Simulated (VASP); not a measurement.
Input of a VASP 6.6.1 run:

The input INCAR:

```
SYSTEM = Nb
ALGO     = Normal         ! electronic algorithm
EDIFF    = 1E-7           ! SCF threshold, eV
ENCUT    = 520            ! plane-wave cutoff, eV
GGA      = PE             ! functional
ISIF     = 2              ! what is computed and relaxed
ISMEAR   = -1             ! smearing method
LASPH    = .TRUE.         ! aspherical terms in the spheres
LCHARG   = .TRUE.         ! write CHGCAR
LELF     = .TRUE.         ! ELF
LREAL    = .FALSE.        ! projectors in reciprocal space
LVHAR    = .TRUE.       
LWAVE    = .FALSE.        ! write WAVECAR
NBANDS   = 12             ! bands
NELM     = 100            ! most SCF steps
PREC     = Accurate       ! precision mode
SIGMA    = 0.03           ! smearing width, eV
```

File KPOINTS:

```
k-points
0
G
  13 13 13
  0 0 0
```

POSCAR

```
Nb
1.0
    2.7347506807      0.0000000000      0.0000000000
    0.0000000000      2.7347506807      0.0000000000
    0.0000000000      0.0000000000      2.7347506807
Nb
1
Direct
    0.0000000000      0.0000000000      0.0000000000
```

Potentials or basis: VASP PAW PBE potentials, release 64 (Nb_sv).

Command:

```console
$ cat potpaw_PBE.64/Nb_sv/POTCAR > POTCAR
$ mpirun -np 1 vasp_std > vasp.out
```

(1) Predict the pressure.

(2) Predict the band gap on the k mesh.

Answers

(1) -2.7 GPa.

(2) none (metal or under the smearing width).

Run time: the PBE single point behind this took 9.9 s of wall time on one MPI rank of Intel Xeon Platinum 8559C (Emerald Rapids). The host was shared with other jobs.
